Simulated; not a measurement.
## Ba₂HgW₂: competing structures

Computed with DFT PBE, scalar-relativistic, plane waves, PAW. All cells share a 420 eV cutoff and Γ-centred k meshes spaced at most about 0.3 Å⁻¹ (about 0.25 or finer for metals, 2π included). No spin polarisation.

The zero of energy is the elements' standard structures at the same level; no fitted shifts are applied. The references include crystalline Hg.

These are static total energies at zero pressure. Larger cells and other orderings weren't all tried, so the list isn't exhaustive. The k mesh leaves some 4 meV/atom of noise in the energy of each metallic cell. Spin–orbit coupling, which can matter for Hg and W, is left out.

Invented guesses were relaxed alike, and ends that match in structure were merged. ΔE counts from the first row. Coordination counts all near atoms (those within 1.25 times the shortest distance at each site; a plus sign parts nearer from farther groups; a slash parts the counts of unlike sites).

| # | reached from | type and space group | atoms | Å³/atom | coordination | ΔE (meV/atom) | gap on mesh (eV) |
| --- | --- | --- | --- | --- | --- | --- | --- |
| 1 | Sc2BC2 type (I4/mmm) | I4/mmm (No. 139) | 5 | 27.9 | Ba 13, Hg 12, W 4 | 0 | 0.00 |
| 2 | random cell | P-6m2 (No. 187) | 5 | 33.7 | Ba 9+6, Hg 6+6, W 3 | 69 | 0.00 |
| 3 | BaP2Pd2 type (P4/mmm) | P4/mmm (No. 123) | 5 | 30.0 | Ba 12, Hg 12, W 4 | 153 | 0.00 |
| 4 | Pr2SbO2 type (C2/m), changed on relaxing | I4/mmm (No. 139) | 5 | 30.0 | Ba 12, Hg 12, W 4 | 156 | 0.00 |
| 5 | random cell | P4/mmm (No. 123) | 5 | 29.9 | Ba 1+8, Hg 12, W 4/4+2 | 199 | 0.00 |
| 6 | Lu2InNi2 type (Cmmm) | Cmmm (No. 65) | 5 | 30.1 | Ba 15, Hg 2, W 2+1 | 203 | 0.00 |

The lowest: Space group I4/mmm (No. 139), tetragonal, a = 3.476 Å, c = 23.069 Å. Ba has 4 Ba at 3.48 Å, 4 Hg at 3.60 Å and 5 W at 3.61–3.62 Å; around Hg lie 4 Hg at 3.48 Å and 8 Ba at 3.60 Å; W is surrounded by 4 W at 2.64 Å, 4 W at 3.48 Å and 5 Ba at 3.61–3.62 Å. Its energy over the elements is +0.44 eV/atom. A positive value: parting into the elements would lower its energy. An observed structure of this formula, if there is one, may be missing.

```
Ba Hg W
1.0
    -1.73805    1.73805   11.53450
     1.73805   -1.73805   11.53450
     1.73805    1.73805  -11.53450
Ba Hg W
2 1 2
Direct
  0.38604 0.38604 0.00000
  0.61396 0.61396 0.00000
  0.00000 0.00000 0.00000
  0.22940 0.22940 0.00000
  0.77060 0.77060 0.00000
```

The second: Space group P-6m2 (No. 187), hexagonal, a = 4.304 Å, c = 10.514 Å. Ba is surrounded by 6 W at 3.58 Å, 3 Hg at 3.65 Å and 6 Ba at 4.30 Å; around Hg lie 6 Ba at 3.65 Å and 6 Hg at 4.30 Å; around W on its first site lie 3 W at 2.49 Å and 6 Ba at 3.58 Å; W on its second site is surrounded by 3 W at 2.49 Å and 6 Ba at 3.58 Å. Counting all near atoms, the first has Ba 13, Hg 12, W 4 and the second has Ba 9+6, Hg 6+6, W 3. Cells relaxed within their symmetry can be saddle points. Some candidate types were left out of the draw beforehand, so a known form may be missing.
